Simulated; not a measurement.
Theory: DFT PBE, scalar-relativistic, plane waves, PAW. All cells share a 420 eV cutoff and Γ-centred k meshes spaced about 0.3 Å⁻¹ or finer (0.25 for metals, 2π included). No spin polarisation.

These are static total energies at zero pressure.

Compare these two cells of SiBr5, each relaxed at this level.

A.

```xyz
6
Lattice="6.4670 0.0000 0.0000 0.0000 6.4670 0.0000 0.0000 0.0000 6.4670" Properties=species:S:1:pos:R:3 pbc="T T T"
Si    0.0000    0.0000    0.0000
Br    5.1835    5.1835    1.2835
Br    5.1835    1.2835    5.1835
Br    1.2835    5.1835    5.1835
Br    1.2835    1.2835    1.2835
Br    3.2335    3.2335    3.2335
```

B.

```xyz
12
Lattice="8.6286 0.0000 0.0000 -4.3143 7.4726 0.0000 0.0000 0.0000 10.9573" Properties=species:S:1:pos:R:3 pbc="T T T"
Si    4.3143    2.4909    2.9938
Si    0.0000    4.9817    7.9635
Br    0.0000    0.0000    1.1526
Br    0.0000    0.0000    9.8047
Br    2.5097    3.5327    2.2486
Br    4.3143    0.4071    2.2486
Br    6.1189    3.5327    2.2486
Br    4.3143    2.4909    5.2043
Br   -1.8046    3.9398    8.7087
Br    1.8046    3.9398    8.7087
Br    0.0000    7.0655    8.7087
Br    0.0000    4.9817    5.7530
```

Problem. Which is lower in energy, and by how much?

Solution. B is lower, by 200 meV/atom. A has space group P-43m (No. 215), 45.1 Å³/atom and no gap on its mesh; B has space group P-3m1 (No. 164), 58.9 Å³/atom and a gap of 2.14 eV. B holds Br–Br pairs (shortest 2.31 Å); in A the shortest Br–Br distance is 3.38 Å. In A, around Si lie 4 Br at 2.22 Å; around Br on a site of symmetry 3m lie 1 Si at 2.22 Å and 1 Br at 3.38 Å; Br on a site of symmetry -43m is surrounded by 4 Br at 3.38 Å (long against covalent radii, as for large ions). In B, Si is surrounded by 4 Br at 2.21 Å; Br on a site of symmetry 3m has 1 Br at 2.31 Å; Br on a site of symmetry m is surrounded by 1 Si at 2.21 Å; 1 more site not described. Both come from trial cells of a structure search.

Weakly bound directions are ill-defined at this level, which has no dispersion term (P-43m, P-3m1), and this can change margins and order among such cells. Kohn–Sham gaps at this level usually fall short of measured ones. In P-43m an odd number of electrons in the primitive cell allows no gap without spin; a larger cell or a magnetic state could open one. Cells relaxed within their symmetry can be saddle points.

Time and hardware: of two of the runs behind this (PBE cell relaxation; inputs of 6 to 12 atoms), the shorter took 59 s of wall time and the longer 4.2 min, on one thread of Intel Xeon at 2.5 GHz (Skylake/Cascade Lake). Launch command: `dft run input.yaml --threads 1 --pin off --max-ram 2560MiB --backend cpu --events-out ev --progress --plain --runs-dir out`. The hosts were shared, so the times are rough. The program was a development build.
